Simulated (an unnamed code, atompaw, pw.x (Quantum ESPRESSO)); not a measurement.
**From atom to crystal: PAW (atompaw) potential for gallium (Ga)**

| Quantity | Value |
| --- | --- |
| Element | gallium |
| Generator | atompaw 4.2.0.5 |
| Type | PAW |
| Functional | PBEsol |
| Relativity | scalar-relativistic |
| Frozen core | [Ar] 3d10 |
| Valence charge | 3 |
| Reference configuration | 4s2 4p1 |
| Partial waves | 4s (bound): rc 1.80 bohr; 4s channel at 2.5 Ry: rc 1.80 bohr; 4p (bound): rc 1.80 bohr; 4p channel at 4.15 Ry: rc 1.80 bohr; 4d channel at 0.15 Ry: rc 1.50 bohr; 4d channel at 2.8 Ry: rc 1.80 bohr |
| Local potential | bessel scheme, radius 1.25 bohr |
| Core correction | smooth core density matched at 1.35 bohr |
| Augmentation charge | gaussian compensation charge, radius 1.75 bohr; PAW radius 1.80 bohr; waves and projectors: custom polynom2 7 10 vanderbiltortho |

Crystal test: bcc Ga in pw.x 7.5, no spin, 14³ k-points, Fermi–Dirac smearing 0.01 Ry, cutoffs 40/400 Ry. The reference is all-electron LAPW (unnamed code) with the same functional, mesh and smearing; V0 and B0 come from Birch–Murnaghan fits to the pressures at five volumes. Errors are pseudo minus all-electron; Δ is the rms difference of the E(V) curves that follow from these fits, minima aligned, over ±6 % about the mean V0. Mesh and smearing are coarse, so the numbers serve the comparison and aren't converged zero-temperature values; the lattice is a test structure that the element need not adopt.

All-electron: a0 = 3.298 Å (V0 = 17.94 Å³/atom), B0 = 59.1 GPa.

Task: How far does the potential miss the all-electron equation of state?

Result: converged, but broken (pressure over 100 GPa off). The pressure does not cross zero within the volumes sampled, so no fit is given. The pseudo pressure rises with volume over the whole range, a mechanical instability. Note: ghost states, extra bound levels that the all-electron valence spectrum of the same l lacks: s at -1225.9 eV, p at -66.7 eV, d at -10.4 eV. A true bound ghost makes a file unfit for plane-wave use. A pressure error of this size marks a broken potential; the numbers have no physical meaning.

```csv
V (Å³/atom),P all-electron (GPa),P pseudo (GPa)
17.214,2.71,-17875.69
17.667,0.93,-17387.93
18.120,-0.58,-16871.42
18.573,-1.88,-16472.21
19.026,-2.99,-16071.59
```

Task: At the middle volume, how do free energy and pressure move when the wave cutoff is lowered (ecutrho held at 400 Ry)?

Result:

```json
{"cutoff (Ry)": "18", "shift of F (meV/atom)": "+3606884.3", "shift of P (GPa)": "-30426.40"}
{"cutoff (Ry)": "24", "shift of F (meV/atom)": "+913361.2", "shift of P (GPa)": "-21183.57"}
{"cutoff (Ry)": "32", "shift of F (meV/atom)": "+327446.7", "shift of P (GPa)": "+14431.41"}
```

The run at the middle volume (104 k-points, 12 iterations) took about 21 s on one core of a shared host (Intel(R) Xeon(R) Platinum 8259CL CPU @ 2.50GHz, 96 threads, 755 GiB, load 52).
